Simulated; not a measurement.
# TiTe2 (fluorite): a single-point run

Aim: a sound single-point run of TiTe2 (fluorite). The structure is shown as the input types it.

Program: an electronic-structure code. Level of theory: DFT PBE, scalar-relativistic, plane waves, PAW. These are calculated values, not measurements.

1 further run of the same task is left out (set aside as unsound or not needed). Runs told in other sessions of the task aren't counted.

### Step 1. Starting point

It takes space group Fm-3m (No. 225, cubic). The conventional cell has a = 6.886 Å, b = 6.886 Å, c = 6.886 Å, α = 90.00°, β = 90.00°, γ = 90.00°. Around Ti (site symmetry m-3m) lie 8 Te at 2.98 Å. Te (site symmetry -43m) is surrounded by 4 Ti at 2.98 Å.

Structure file:

```cif
data_structure
_symmetry_space_group_name_H-M 'P 1'
_symmetry_Int_Tables_number 1
_cell_length_a 4.8689
_cell_length_b 4.8689
_cell_length_c 4.8689
_cell_angle_alpha 60.000
_cell_angle_beta 60.000
_cell_angle_gamma 60.000
_cell_volume 81.62
loop_
_atom_site_label
_atom_site_type_symbol
_atom_site_fract_x
_atom_site_fract_y
_atom_site_fract_z
_atom_site_occupancy
Ti1 Ti 0.00000 0.00000 0.00000 1
Te1 Te 0.25000 0.25000 0.25000 1
Te2 Te 0.75000 0.75000 0.75000 1
```

### Step 2. Input and run

File input.yaml:

```yaml
crystal:
  lattice:
    - [0.0, 3.4428591255, 3.4428591255]
    - [3.4428591255, 0.0, 3.4428591255]
    - [3.4428591255, 3.4428591255, 0.0]
  atoms:
    - { symbol: Ti, position: [0.0, 0.0, 0.0] }
    - { symbol: Te, position: [0.25, 0.25, 0.25] }
    - { symbol: Te, position: [0.75, 0.75, 0.75] }
basis:
  ecutwfc: 420
  ecutrho_ratio: 2
kpoints:
  mp_grid: { grid: [10, 10, 10] }
hamiltonian:
  xc: pbe
scf:
  occupations: { method: gaussian, width: 0.05 }
  max_iter: 100
output:
  forces: true
  stress: true
```

Started as:

```console
dft run input.yaml --threads 2 --pin off --max-ram 2662MiB --backend cpu --events-out ev --progress --plain --runs-dir out
```

**Question.** How will this run end, and is anything wrong with its input?

The run converged and reported no error, with warnings (cutoff below recommended). Its log warns: «basis.ecutrho_ratio = 2 (ecutrho = 840 eV) is below the records' recommended 1680 eV»

Look at the input: basis.ecutrho_ratio is 2. The risk: density grid too coarse. The run converged, but that does not make its result sound.

Run again and compare: set basis.ecutrho_ratio to 4.

Cost: of two timed runs behind this (inputs of 3 atoms), the shorter took 3.1 s of wall time and the longer 4.5 s, on 2 threads of Arm Neoverse V2. Among them: PBE single point, 3.1 s. The hosts were shared with other jobs. The program was a development build.
